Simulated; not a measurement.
Method: DFT PBE, scalar-relativistic, plane waves, PAW. Cutoff 420 eV, Γ-centred meshes of about 0.25 Å⁻¹ or finer for metals and 0.3 Å⁻¹ for insulators (2π included), Gaussian smearing. No spin polarisation.

Relaxed structures of Si4S, with energies over the first row. Coordination counts Si atoms around S (those within 1.25 times the shortest such distance or 1.15 times the sum of covalent radii).

```csv
#,form,sites,V (Å³/atom),coordination,ΔE (meV/atom)
1,Pmma,"Si 2e, 2f, 2f, 2e; S 2e",23.0,S 2,0
2,R-3m,"Si 6c, 6c; S 3a",21.5,S 2,159
```

A further structure, relaxed alike:

```yaml
crystal:
  lattice:
    - [3.36005, -1.95278, 0.00000]
    - [3.36005, 1.95278, 0.00000]
    - [-2.22762, 0.00000, 7.91932]
  atoms:
    - { symbol: Si, position: [0.29339, 0.29339, 0.48510] }
    - { symbol: Si, position: [0.12141, 0.12141, 0.98011] }
    - { symbol: Si, position: [0.75526, 0.75526, 0.88300] }
    - { symbol: Si, position: [0.66121, 0.66121, 0.58327] }
    - { symbol: S, position: [0.07873, 0.07873, 0.23152] }
```

Problem. Place it among the others.

Solution. It falls between rows 1 and 2, 57 meV/atom above row 1, with space group Cm (No. 8) and 20.8 Å³/atom. Counting Si atoms around S, this cell and row 1 both have S 2. This cell and row 1 both hold Si–Si nets. Si on its first site has 1 S at 2.19 Å and 3 Si at 2.38 Å; around Si on its second site lie 1 S at 2.16 Å and 3 Si at 2.37–2.38 Å; Si on its third site has 4 Si at 2.37–2.38 Å; S is surrounded by 2 Si at 2.16–2.19 Å; 1 more site not described.

Weakly bound directions are ill-defined at this level, which has no dispersion term (Pmma), and this can change margins and order among such cells. With atoms moved at random, the further cell ended within 5 meV/atom of its own energy, in a cell of lower symmetry. With atoms moved at random, row 1 came back. Row 2 had no clear such test and can be a saddle point.

Wall time of the runs, where recorded: PBE cell relaxation (3 runs, 5 to 10 atoms), 75 s to 6.6 min each on one thread; PBE phonon run, 36 min on 3 threads. They ran on Intel Xeon at 2.7 GHz. Launch command of the longest: `dft run input.yaml --threads 3 --pin off --max-ram 7680MiB --backend cpu --events-out ev --progress --plain --runs-dir out`. Each time covers all that its run computed. The hosts were shared with other jobs. The program was a development build.
